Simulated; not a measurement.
Theory: DFT PBE, scalar-relativistic, plane waves, PAW. All cells share a 420 eV cutoff and Γ-centred k meshes spaced at most about 0.3 Å⁻¹ (about 0.25 or finer for metals, 2π included). No spin polarisation.

These are static total energies at zero pressure.

Two relaxed structures of Al3Cu2:

A.

```yaml
crystal:
  lattice:
    - [2.81985, 0.00000, 0.00000]
    - [0.00000, 2.81985, 0.00000]
    - [0.00000, 0.00000, 9.30255]
  atoms:
    - { symbol: Al, position: [0.00000, 0.00000, 0.64054] }
    - { symbol: Al, position: [0.00000, 0.00000, 0.35946] }
    - { symbol: Al, position: [0.00000, 0.00000, 0.00000] }
    - { symbol: Cu, position: [0.50000, 0.50000, 0.81586] }
    - { symbol: Cu, position: [0.50000, 0.50000, 0.18414] }
```

B.

```yaml
crystal:
  lattice:
    - [-2.03060, 2.47865, 3.66460]
    - [2.03060, -2.47865, 3.66460]
    - [2.03060, 2.47865, -3.66460]
  atoms:
    - { symbol: Al, position: [0.69149, 0.19149, 0.50000] }
    - { symbol: Al, position: [0.30851, 0.80851, 0.50000] }
    - { symbol: Al, position: [0.00000, 0.00000, 0.00000] }
    - { symbol: Cu, position: [0.26092, 0.50000, 0.76092] }
    - { symbol: Cu, position: [0.73908, 0.50000, 0.23908] }
```

Question: Which is lower in energy, and by how much?

Answer: A is lower, by 26 meV/atom. A has space group P4/mmm (No. 123), 14.8 Å³/atom and no gap on its mesh; B has space group Immm (No. 71), 14.8 Å³/atom and no gap. Counting all near atoms (those within 1.25 times the shortest distance at each site; a plus sign parts nearer from farther groups; a slash parts the counts of unlike sites), A has Al 9/12, Cu 12 and B has Al 4+4/11, Cu 10. In A, around Al on a site of symmetry 4mm lie 4 Cu at 2.58 Å, 1 Al at 2.61 Å, 4 Al at 2.82 Å and 1 Al at 3.34 Å; Al on a site of symmetry 4/mmm has 8 Cu at 2.63 Å, 4 Al at 2.82 Å and 2 Al at 3.34 Å; Cu has 8 Al at 2.58–2.63 Å and 4 Cu at 2.82 Å. In B, Al on a site of symmetry mm2 has 6 Cu at 2.60–2.74 Å, 3 Al at 2.81–2.85 Å, 2 Al at 3.04 Å and 4 Al at 3.32 Å; around Al on a site of symmetry mmm lie 4 Cu at 2.41 Å, 4 Al at 2.85 Å and 4 Al at 3.04 Å; Cu is surrounded by 1 Cu at 2.37 Å, 2 Al at 2.41 Å, 1 Cu at 2.59 Å and 6 Al at 2.60–2.74 Å. Both come from invented guesses. The lowest form computed isn't among them: it has space group P-3m1 (No. 164), 15.0 Å³/atom, is reached from a Materials Project cell and lies 39 meV/atom below the best shown.

The k mesh leaves some 4 meV/atom of noise in the energy of each metallic cell. Cells relaxed within their symmetry can be saddle points. Some candidate types were left out of the draw beforehand, so a known form may be missing.

The preference for A is well outside the k-mesh noise, and it can't be put down to denser packing or more Al–Cu contacts: the volumes are equal, and Cu has 8 close Al neighbours in both cells. What differs is how evenly those contacts are spread. A is essentially a CsCl-type stacking with every third Cu layer along c missing and the gap partly closed, which leaves a short Al–Al contact of 2.61 Å but keeps the Al–Cu distances nearly uniform. B instead has Cu pairs at 2.37 Å, shorter than in elemental copper, and some strongly compressed Al–Cu contacts. Overlap of the nearly filled Cu 3d shells probably adds repulsion there, outweighing any gain in sp bonding.

The lower P-3m1 form is probably of the Al3Ni2 type, in which Cu vacancies order along the body diagonal of the CsCl parent. This suggests that the vacancy arrangement matters as well as the parent lattice. Stability against decomposition into neighbouring Al–Cu compounds remains untested.
